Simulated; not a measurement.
An input:

```yaml
crystal:
  lattice:
    - [0.0, 3.6718200367, 3.6718200367]
    - [3.6718200367, 0.0, 3.6718200367]
    - [3.6718200367, 3.6718200367, 0.0]
  atoms:
    - { symbol: "Y", position: [0.125, 0.125, 0.125] }
    - { symbol: "Y", position: [0.875, 0.875, 0.875] }
hamiltonian:
  xc: revpbe
  pseudopotentials:
    kind: paw
    paw:
      "Y": "pseudopotentials/Y.paw"
basis:
  ecutwfc: 420
  fft_grid_basis: typed
kpoints:
  mp_grid: { grid: [12, 12, 12], shift: [0, 0, 0] }
magnetization:
  spin_polarized: false
scf:
  occupations: { method: fermi_dirac, width: 0.1 }
```

and its output:

```
Engine: dft, aarch64-unknown-linux-gnu
Pseudopotentials: kind: paw
Pseudopotential: Y, paw, valence charge 11, recommended cutoff 420 eV (normal) 
Functional definition: revPBE
  parameter kappa = 1.245
  parameter beta = 0.06672455060314922
  exchange = pbe_x(kappa = kappa, mu = beta*pi^2/3)
  correlation = pbe_c(beta = beta)
Crystal: 2 atoms, lattice volume = 99.009 Å³
Basis set: ecut = 420 eV, 1917 PW (Γ)
Bands: 15, of which v1, the nominal top of the filled ones, is band 11 counted from 1 (10 counted from 0)
Symmetry: 48 space group operations
Space group: Fd-3m (ITA 227), of the structure as read, at distance tolerance 4.6e-5 Å
k-points: 72 of 1728
Non-local potential: Y, projectors of the file, l = 0: 3, l = 1: 2, l = 2: 2, l = 3: 1
PAW form: soft (Blöchl's): semilocal exchange-correlation on the pseudo side does not see the compensation charge
PAW frozen core: Y, regenerated for the run's functional, and the local potential with it (the file was generated under x = pbe(κ = 0.804, μ = 0.2195149727645171), c = pbe(β = 0.06672455060314922))
PAW one-centre angular grid: Y, 590 points (default); XC on 64 Gauss nodes
Initial density: superposition of atomic densities (neutral atoms: chi_scale 0, normalization atom), corrected by the library's trained network
Initial wavefunctions: pseudopotential atomic-orbital guess
Functional: x = revpbe(κ = 1.245, μ = 0.2195149727645171), c = pbe(β = 0.06672455060314922)
SCF iter   1: F=—  HF=-7703.136707 eV  |F-HF|=—  |Δ(HF+E_count)|=         —  Δρ=3.03e-3  dr2=1.66e-2  ethr=1.77e-3  ⟨swp⟩=4.4  Hψ=11242  notcnv=0
automatic band count: the SCF goes on with 19 bands, as 15 were too few: the levels above may hold too much charge
SCF iter   2: F=—  HF=-7703.136783 eV  |F-HF|=—  |Δ(HF+E_count)|=   7.60e-5  Δρ=2.03e-3  dr2=8.48e-3  ethr=7.56e-5  ⟨swp⟩=1.1  Hψ=1984  notcnv=0
SCF iter   3: F=—  HF=-7703.137280 eV  |F-HF|=—  |Δ(HF+E_count)|=   4.97e-4  Δρ=4.57e-4  dr2=5.83e-4  ethr=3.86e-5  ⟨swp⟩=1.9  Hψ=1475  notcnv=0
SCF iter   4: F=—  HF=-7703.137308 eV  |F-HF|=—  |Δ(HF+E_count)|=   2.85e-5  Δρ=2.11e-4  dr2=4.53e-5  ethr=2.65e-6  ⟨swp⟩=2.0  Hψ=1549  notcnv=0
SCF iter   5: F=—  HF=-7703.137372 eV  |F-HF|=—  |Δ(HF+E_count)|=   6.39e-5  Δρ=4.55e-5  dr2=1.68e-6  ethr=2.06e-7  ⟨swp⟩=2.0  Hψ=1621  notcnv=0
SCF iter   6: F=-7703.137374 eV  HF=-7703.137374 eV  |F-HF|=2.75e-8  |Δ(HF+E_count)|=   1.86e-6  Δρ=4.28e-6  dr2=1.38e-8  ethr=4.55e-10  ⟨swp⟩=1.0  Hψ=3895  notcnv=0
SCF 1 converged in 6 iterations: F = -7703.137374 eV  dr2 = 1.38e-8
SCF converged after 6 iterations
Free energy (F): -7703.137374 eV
Harris-Foulkes:  -7703.137374 eV  (|F-HF|=2.75e-8)
Internal energy: -7702.953342 eV  (E = F + TS)
E sigma→0 (E₀):  -7703.045358 eV
Entropy (-TS):   -0.184033 eV (-92.016 meV/atom)
Fermi energy:    5.191307 eV
--- Per-component energies (eV) ---
  E_band       = -345.117287
  E_kinetic    = 607.112773
  E_local      = -1704.557909  (includes V_loc(G=0)·N_el)
  E_nonlocal   = 100.912410
  E_hartree    = 575.057933
  E_xc         = -343.317464
  E_vxc        = -392.904480  (∫ρ·V_xc dr)
  E_paw        = -5659.982238  (= ΣΔE_a)
  E_vpaw       = -105.792960  (= ΣTr[D̂ρ^β])
  E_aug_tail   = 0.000006  (compensation charges beyond the density's cutoff)
  E_ewald      = -1278.075415
  E_core_change = -0.103437  (= ΣΔE_core)
  E_smearing   = -0.184033  (= −TS)
  E_closure    = 0.000000  (closes the sum)
  Σ components = -7703.137374   (vs F -7703.137374, Δ=0.00e0)
```

Time and hardware: the run behind this (2 atoms in its input) took 2.4 s on 2 threads (processor not recorded). The program was a development build.
